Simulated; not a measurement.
**Relaxing chromium (fcc)**

These are results of an electronic-structure code, DFT, revPBE, plane waves (420 eV) with PAW, scalar-relativistic, not measurements. (PAW data from PBE, frozen cores regenerated.)

k-point mesh 15×15×15, Fermi-Dirac smearing 0.05 eV, starting moments 1.50 μB. Cell and atoms relax.

Starting structure:

```yaml
crystal:
  lattice:
    - [0.0, 1.8167431579, 1.8167431579]
    - [1.8167431579, 0.0, 1.8167431579]
    - [1.8167431579, 1.8167431579, 0.0]
  atoms:
    - { symbol: Cr, position: [0.0, 0.0, 0.0], spin: 1.5 }
hamiltonian:
  xc: revpbe
  pseudopotentials:
    kind: paw
    paw:
      Cr: "pseudopotentials/Cr.paw"
basis:
  ecutwfc: 420
  fft_grid_basis: typed
kpoints:
  mp_grid: { grid: [15, 15, 15], shift: [0, 0, 0] }
magnetization:
  spin_polarized: true
scf:
  occupations: { method: fermi_dirac, width: 0.05 }
relax:
  max_steps: 60
  f_tol: 0.01
  cell: {}
output:
  write_density: true
  write_potential: true
  elf: true
  volumetric_format: npy
```

Question: The pressure at the start is 1.4 GPa. By how much does the volume change?

Answer: From 11.99 to 12.07 Å³ per atom, 0.6 %. The final cell has a = 3.641 Å.

Question: How much energy does the relaxation gain?

Answer: 0.3 meV per atom.

Path of the relaxation (the plane waves are chosen anew near the end, which can shift the energy a little):

| step | E − E(final) (meV/atom) | V (Å³/atom) | P (GPa) | max force (eV/Å) |
| --- | --- | --- | --- | --- |
| 0 | 0.33 | 11.993 | 1.44 | 0.000 |
| 1 | 0.04 | 12.056 | 0.23 | 0.000 |
| 2 | 0.03 | 12.068 | 0.00 | 0.000 |
| 3 | 0.00 | 12.068 | 0.00 | 0.000 |

Question: Which magnetic state does it end in?

Answer: non-magnetic.

Cost: the revPBE relaxation behind this took 7.8 s (wall time) on 2 threads of AMD EPYC 7B13 (Zen 3). Command: `dft run input.yaml --threads 2 --pin off --max-ram 5120MiB --backend cpu --events-out ev --progress --plain --runs-dir out`. The host was shared, so the time is rough. The program was a development build.
